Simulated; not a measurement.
Level of theory: DFT PBE, scalar-relativistic, plane waves, PAW. Cutoff 420 eV, Γ-centred meshes of about 0.25 Å⁻¹ or finer for metals and 0.3 Å⁻¹ for insulators (2π included), Gaussian smearing. No spin polarisation.

All energies are static (0 K, no zero-point motion).

Compare these two cells of Rb₂PbS₂, each relaxed at this level.

A.

Space group R-3m:H (No. 166). a = 4.686 Å, b = 4.686 Å, c = 30.612 Å, α = 90.00°, β = 90.00°, γ = 120.00°
```csv
atom,site,symmetry,x,y,z
Rb,6c,3m,0.3333,0.6667,0.8988
Pb,3a,-3m,0.0000,0.0000,0.0000
S,6c,3m,0.6667,0.3333,0.7187
```

B.

Space group P-3m1 (No. 164). a = 4.855 Å, b = 4.855 Å, c = 8.265 Å, α = 90.00°, β = 90.00°, γ = 120.00°
```json
{"atom": "Rb", "site": "2d", "symmetry": "3m.", "x": "0.6667", "y": "0.3333", "z": "0.6543"}
{"atom": "Pb", "site": "1a", "symmetry": "-3m.", "x": "0.0000", "y": "0.0000", "z": "0.0000"}
{"atom": "S", "site": "2d", "symmetry": "3m.", "x": "0.3333", "y": "0.6667", "z": "0.8174"}
```

Question: Which form is favoured at zero pressure, and by what margin per atom?

Answer: B is lower, by 15 meV/atom. A has space group R-3m (No. 166), 38.8 Å³/atom and a gap of 0.80 eV on its mesh; B has space group P-3m1 (No. 164), 33.7 Å³/atom and a gap of 1.21 eV. Counting S atoms around Pb and Rb (those within 1.25 times the shortest such distance or 1.15 times the sum of covalent radii; the shortest distance is added where it is long for a bond), A has Rb 3, Pb 6 from 3.1 Å and B has Rb 3, Pb 6 from 3.2 Å. The denser one is the lower, and pressure would at first widen the difference. In A, Rb is surrounded by 3 S at 3.10 Å; around Pb lie 6 S at 3.14 Å; S has 3 Rb at 3.10 Å and 3 Pb at 3.14 Å. In B, Rb is surrounded by 3 S at 3.11 Å, 3 Rb at 3.79 Å, 1 S at 3.90 Å and 3 Pb at 4.00 Å; around Pb lie 6 S at 3.18 Å and 6 Rb at 4.00 Å; S has 3 Rb at 3.11 Å and 3 Pb at 3.18 Å. Both come from trial cells of a structure search, whose lowest cell (P1, 37.6 Å³/atom) lies 147 meV/atom below the lower of the two.

These runs have no spin–orbit coupling, which can matter for Pb. Kohn–Sham gaps at this level usually fall short of measured ones. The missing spin–orbit coupling can work the other way here. With atoms moved at random, B (by 147 meV/atom) fell into a lower structure. A had no clear such test and can be a saddle point. Some structure types and database cells were kept out of the candidates from the start, so a known form may be missing.

Run times: 3 of the runs behind this (PBE cell relaxation; inputs of 5 atoms) took 26 s to 1.8 min of wall time each, on one thread of Arm Neoverse V1. Launch command: `dft run input.yaml --threads 1 --pin off --max-ram 2560MiB --backend cpu --events-out ev --progress --plain --runs-dir out`. The hosts were shared, so the times are rough. The program was a development build.
